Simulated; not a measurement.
Relaxation of YB₂ (AlB2-type structure), step by step

The computed numbers are results of PBEsol, scalar-relativistic (no spin polarisation) in a plane-wave PAW code at 420 eV, 12×12×10 k-mesh, Gaussian smearing of 0.05 eV. The datasets are the program's generated set soft_2.

The start was a prototype's sites filled with these elements; the Crystallography Open Database holds the compound in this structure.

```yaml
crystal:
  lattice:
    - [3.4133167446, 0.0, 0.0]
    - [-1.7066583723, 2.956019012, 0.0]
    - [0.0, 0.0, 3.6958098808]
  atoms:
    - { symbol: "Y", position: [0.0, 0.0, 0.0] }
    - { symbol: B, position: [0.3333333333, 0.6666666667, 0.5] }
    - { symbol: B, position: [0.6666666667, 0.3333333333, 0.5] }
basis:
  ecutwfc: 420
  ecutrho_ratio: 4
kpoints:
  mp_grid: { grid: [12, 12, 10] }
hamiltonian:
  xc: pbesol
scf:
  occupations: { method: gaussian, width: 0.05 }
output:
  forces: true
  stress: true
  eigenvalues: true
relax:
  f_tol: 0.01
  max_steps: 60
  cell: { stress_tol: 0.04 }
```

Launched as:
```sh
dft run input.yaml --threads 4 --pin off --max-ram 8192MiB --backend cpu --events-out ev --progress --plain --runs-dir out
```

Positions (Å) and forces (eV/Å) at the first step:

```xyz
3
Lattice="3.413 0.000 0.000 -1.707 2.956 0.000 0.000 0.000 3.696" Properties=species:S:1:pos:R:3:forces:R:3 pbc="T T T"
Y     0.000    0.000    0.000    0.000    0.000    0.000
B     0.000    1.971    1.848    0.000    0.000    0.000
B     1.707    0.985    1.848    0.000    0.000    0.000
```

**Question.** Where does the relaxation end?

**Answer.** After 5 further evaluations the energy is 52.5 meV/atom lower and the largest force component 0.000 eV/Å; space group P6/mmm.
```xyz
3
Lattice="3.274 0.000 0.000 -1.637 2.836 0.000 0.000 0.000 3.822" Properties=species:S:1:pos:R:3 pbc="T T T"
Y     0.000    0.000    0.000
B     0.000    1.890    1.911
B     1.637    0.945    1.911
```

The course:

```
step  E − E(end) (meV/atom)  largest force component (eV/Å)  P (GPa)  a (Å)  b (Å)  c (Å)  accepted
   1                  52.50                           0.000    -7.74  3.413  3.413  3.696       yes
   2                   2.28                           0.000    -1.33  3.264  3.264  3.876       yes
   3                   0.49                           0.000     1.72  3.268  3.268  3.799       yes
   4                  -0.16                           0.000    -0.09  3.275  3.275  3.823       yes
   5                  -0.16                           0.000     0.00  3.274  3.274  3.822       yes
   6                   0.00                           0.000    -0.01  3.274  3.274  3.822       yes
```

Late in the path the plane-wave basis is renewed for the changed cell, which shifts energy and pressure at the same geometry (Pulay error), so rows before the renewal hold an offset.

Step 3 in full:

```xyz
3
Lattice="3.268 0.000 0.000 -1.634 2.831 0.000 0.000 0.000 3.799" Properties=species:S:1:pos:R:3:forces:R:3 pbc="T T T"
Y     0.000    0.000    0.000    0.000    0.000    0.000
B     0.000    1.887    1.899    0.000    0.000    0.000
B     1.634    0.944    1.899    0.000    0.000    0.000
```

Run time: 6 s on 4 threads of Arm Neoverse V1, with other jobs on the host, peak memory 0.37 GiB.

The cell is a metal with an odd number of electrons, and spin polarisation wasn't tried.
